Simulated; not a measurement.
A relaxed cell of TmInO₂ is given with its symmetry left out. The cell was found from a structure generator's guess, not taken from experiment.

All numbers below come from DFT PBE, scalar-relativistic, plane waves, PAW, and for the lanthanide a 4f-in-core norm-conserving potential. Cutoff 690 eV, Γ-centred mesh, Gaussian smearing, no spin polarisation.

```xyz
4
Lattice="3.3744 0.0000 0.0000 -1.6872 2.9223 0.0000 0.0000 0.0000 6.6890" Properties=species:S:1:pos:R:3 pbc="T T T"
Tm    0.0000    0.0000    0.0000
In    0.0000    0.0000    3.3445
O     0.0000    1.9482    1.1321
O     1.6872    0.9741    5.5570
```

Energies over the elements count from the elements' standard structures at the same level (O₂ as a molecule), with no fitted energy shifts.

Task: Find its symmetry and describe it.

Result: P-3m1 (No. 164). Conventional cell: a = 3.374 Å, c = 6.689 Å. Tm has 6 O at 2.25 Å and 2 In at 3.34 Å; around In lie 6 O at 2.95 Å, 2 Tm at 3.34 Å and 6 In at 3.37 Å; O is surrounded by 3 Tm at 2.25 Å and 3 In at 2.95 Å.

Task: How far does it lie from the elements in energy?

Result: −2.299 eV/atom.

Task: Is it a metal?

Result: No, the gap on the 12×12×6 mesh is 0.17 eV.

The last run used a 12×12×6 mesh (in the run's order of axes) for its 4-atom cell and Gaussian smearing of 0.01 eV. Kohn–Sham gaps at this level usually fall short of measured ones. Small gaps are read on the mesh alone, and bands can cross between its points. A structure relaxed within its symmetry needn't be a true minimum. Another cell of the same search, in R-3m, lies 158 meV/atom lower, so this cell isn't the stable form at this level.

The lanthanide is trivalent by construction, without f bands, f moments or other valences. The reference runs of the other elements, and any phases without the lanthanide, used 420 eV, which shifts energies against them by under 10 meV/atom. The lanthanide's reference is the lowest of its hcp, dhcp and fcc cells.

Run times: 3 of the runs behind this (PBE cell relaxation; inputs of 4 atoms) took 34 s to 2.4 min of wall time each, on one thread of Arm Neoverse V1. Launch command: `dft run input.yaml --threads 1 --pin off --max-ram 2816MiB --backend cpu --events-out ev --progress --plain --runs-dir out`. The hosts were shared, so the times are rough. The program was a development build.
